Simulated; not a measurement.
BeBr2 (3R-MoS2 type), relaxed with r2SCAN+rVV10: 9 runs, each a construction of maximally localised Wannier functions. Space group R3m (No. 160), trigonal; conventional cell a = 3.430 Å, c = 19.328 Å, 21.89 Å³ an atom. Be is surrounded by 6 Br at 2.50 Å; Br is surrounded by 3 Be at 2.50 Å. The calculation is spin-unpolarised, and the structure need not be a phase that has been made.

```xyz
3
Lattice="1.7152 0.9903 6.4425 -1.7152 0.9903 6.4425 0.0000 -1.9805 6.4425" Properties=species:S:1:pos:R:3 pbc="T T T"
Be    0.0000    0.0000    0.0000
Br    0.0000    0.0000    7.9729
Br    0.0000    0.0000    4.9122
```

Windows count from the top of the filled bands; a dash means that no such window was set (without an outer window there is no disentanglement). Rows marked drawn have settings drawn at random (some not listed).

```tsv
functional	SCF mesh	trial orbitals	functions	mesh	window (eV)	frozen (eV)	settings	Ω total (Å²)	Ω invariant (Å²)	largest spread (Å²)	least projectability	interpolation miss of the model's filled bands (eV, to the nearest computed level)
PBE	6×6×6	Br s, Br p	8	6×6×6	–	–	chosen	10.13	8.73	1.28	0.90	0.038
PBE	6×6×6	Br s, Br p	8	4×4×4	–	–	chosen	9.59	8.17	1.21	0.90	0.160
PBE	6×6×6	Br s, Br p	8	8×8×8	–	–	chosen	10.34	8.96	1.31	0.90	0.011
PBE	6×6×6	Br p	6	6×6×6	–	–	chosen	10.74	10.59	1.79	0.80	0.038
r2SCAN	6×6×6	Br s, Br p	8	6×6×6	–	–	chosen	9.87	8.45	1.25	0.91	0.031
r2SCAN	6×6×6	Br p	6	6×6×6	–	–	chosen	10.47	10.34	1.76	0.80	0.030
HSE06	6×6×6	Br s, Br p	8	6×6×6	–	–	chosen	9.87	8.46	1.25	0.91	–
PBE	6×6×6	Br s, Br p	8	5×5×5	–	–	drawn	9.93	8.52	1.26	0.90	0.085
PBE	6×6×6	Br s, Br p	8	3×3×3	–	–	drawn	8.97	7.56	1.13	0.91	0.463
```

A dash in the last column means that the miss wasn't evaluated.

For Br s, Br p with PBE the spread goes 9.59 Å² (4×4×4), 10.13 Å² (6×6×6), 10.34 Å² (8×8×8): finite differences on a coarse mesh understate it.

Spin-orbit coupling is left out.

Run times: 9 timed runs behind this (inputs of 3 atoms) took 1.8 s to 3.2 min of wall time each (median 2.5 s), on 4 threads of Arm Neoverse V1. Launch command: `dft run input.yaml --threads 4 --pin off --max-ram 3686MiB --backend cpu --events-out ev --progress --plain --runs-dir out`. The hosts were shared, so the times are rough. The program was a development build.
